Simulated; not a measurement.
# Energy ranking of Be2CdS2 structures

These are results of DFT PBE, scalar-relativistic, plane waves, PAW, not measurements. Settings: cutoff 420 eV, Γ-centred meshes spaced at most about 0.3 Å⁻¹, and about 0.25 Å⁻¹ or finer for metals (2π included), Gaussian smearing. No spin polarisation.

Energies over the elements count from the elements' standard structures at the same level, with no fitted energy shifts.

All energies are static (0 K, no zero-point motion). Larger cells and other orderings weren't all tried, so the list isn't exhaustive. For metals, differences of a few meV/atom aren't resolved. No dispersion correction is applied, so the spacing and binding between layers, chains or molecules are poorly described (P-3m1, C2/m, I4/mmm, Cmmm), and this can change margins and order among such cells. The reference form of S is held partly by dispersion forces, which this level lacks.

Invented guesses were relaxed alike, and ends that match in structure were merged. ΔE counts from the first row. Coordination counts S atoms around Be and Cd (those within 1.25 times the shortest such distance or 1.15 times the sum of covalent radii, 1.27 where that leaves under three; a plus sign parts nearer from farther groups; the shortest distance is added where it exceeds 1.18 times the sum of covalent radii). The ends were matched against large subsets of the Crystallography Open Database and the Materials Project, so a missing match doesn't prove that a structure is unreported.

```csv
#,reached from,type and space group,atoms,Å³/atom,coordination,ΔE (meV/atom),gap on mesh (eV),in databases
1,MgAl2C2 type (P-3m1),P-3m1 (No. 164),5,21.2,"Be 4, Cd 6 from 4.2 Å",0,0.00,no match
2,Li2CuO2 type (C2/m),C2/m (No. 12),5,21.2,"Be 4, Cd 4+2+2 from 4.1 Å",0,0.00,no match
3,CeNi2Ge2 type (I4/mmm),I4/mmm (No. 139),5,23.0,"Be 4, Cd 8 from 4.3 Å",53,0.00,no match
4,AlCr2B2 type (Cmmm),Cmmm (No. 65),5,21.2,"Be 4, Cd 2 from 3.4 Å",534,0.00,no match
5,Eu2ZnSb2 type (P-6m2),P-6m2 (No. 187),5,17.6,"Be 6 from 2.8 Å, Cd 5",1259,0.00,no match
6,random cell,P6/mmm (No. 191),5,23.2,"Be 6 from 3.8 Å, Cd 2",1332,0.00,no match
```

The first two are tied within the noise. The first: Space group P-3m1 (No. 164), trigonal, a = 3.450 Å, c = 10.265 Å. Around Be lie 4 S at 2.08–2.20 Å and 3 Be at 2.55 Å; Cd has 6 Cd at 3.45 Å; S has 4 Be at 2.08–2.20 Å. Its energy over the elements is −0.69 eV/atom. A negative formation energy is needed for stability but isn't enough: competing phases decide. An observed structure of this formula, if there is one, may be missing.

```
Be Cd S
1.0
     3.45028    0.00000    0.00000
    -1.72514    2.98803    0.00000
     0.00000    0.00000   10.26506
Be Cd S
2 1 2
Direct
  0.33333 0.66667 0.42263
  0.66667 0.33333 0.57737
  0.00000 0.00000 0.00000
  0.33333 0.66667 0.63715
  0.66667 0.33333 0.36285
```

The second: Space group C2/m (No. 12), monoclinic, a = 5.976 Å, b = 3.450 Å, c = 10.352 Å, β = 97.3°. Around Be lie 4 S at 2.08–2.20 Å and 3 Be at 2.55 Å; Cd is surrounded by 6 Cd at 3.45 Å; around S lie 4 Be at 2.08–2.20 Å. Counting S atoms around Be and Cd, the first has Be 4, Cd 6 from 4.2 Å and the second has Be 4, Cd 4+2+2 from 4.1 Å. Cells relaxed within their symmetry can be saddle points.
